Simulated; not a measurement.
Wurtzite LiCl, relaxed with r2SCAN, was run under altered settings. All numbers are computed, without spin polarisation but where a row says otherwise.

```
CELL_PARAMETERS angstrom
3.89418 0.00000 0.00000
-1.94709 3.37246 0.00000
0.00000 0.00000 6.22446
ATOMIC_POSITIONS crystal
Li 0.33333 0.66667 0.99687
Li 0.66667 0.33333 0.49687
Cl 0.33333 0.66667 0.37813
Cl 0.66667 0.33333 0.87813
```

The base run's other keys:
```yaml
kpoints:
  mp_grid: { grid: [6, 6, 2] }
hamiltonian:
  xc: hse06
scf:
  occupations: { method: fixed }
  n_extra_bands: 5
```

It takes 12 iterations with 1617 plane waves at 420 eV and 14 k points, and leaves a mean stress of +0.19 GPa. The gap over this mesh is 7.353 eV. It ran on 4 threads of Arm Neoverse N1, on a shared host.

Outcomes, with energy and stress as changes against the base:
```
                                     setting    outcome  ΔF (meV/atom)  Δ mean stress (GPa)  gap on the mesh (eV)  iterations  wall time
   PBE hybrid, exx coeff 0.05, omega 0.3 1/Å  converged              –                 +0.4                 6.236           8       14 s
       PBE hybrid, exx coeff 0.2, unscreened  converged              –                 +0.1                 7.667          11       18 s
PBE hybrid, exx coeff -0.2, omega 0.2078 1/Å    refused              –                    –                     –           –     0.03 s
      scf.occupations: methfessel_paxton 0.2  converged            0.0                  0.0                 7.353          12       19 s
```
A dash marks a value that wasn't obtained or can't be compared. Stress is positive in compression. The base took 19 s. The base's mesh is coarse for a hybrid, so its own values aren't converged.

- PBE hybrid, exx coeff 0.05, omega 0.3 1/Å. That is 5 % exact exchange, screened with ω = 0.3 1/Å, against HSE06's 25 % screened at 0.208 1/Å. The mean stress moves by +0.4 GPa and the gap on the mesh by -1.117 eV (to 6.236). Totals of different functionals aren't comparable.
- PBE hybrid, exx coeff 0.2, unscreened. That is 20 % exact exchange, at all ranges, against HSE06's 25 % screened at 0.208 1/Å. The mean stress moves by +0.1 GPa and the gap on the mesh by +0.314 eV (to 7.667). Totals of different functionals aren't comparable.
- PBE hybrid, exx coeff -0.2, omega 0.2078 1/Å. The input is refused before any iteration. Error: invalid value for `hamiltonian.xc.exx.coeff`: must be finite and in (0, 1]; got -0.2

Within 1 meV an atom, 0.1 GPa and 0.005 eV of the base stay: scf.occupations: methfessel_paxton 0.2.

The stress of a hybrid is loosely converged in these runs.

The meshes of the hybrids are coarse, so their gaps aren't converged to the digits shown.
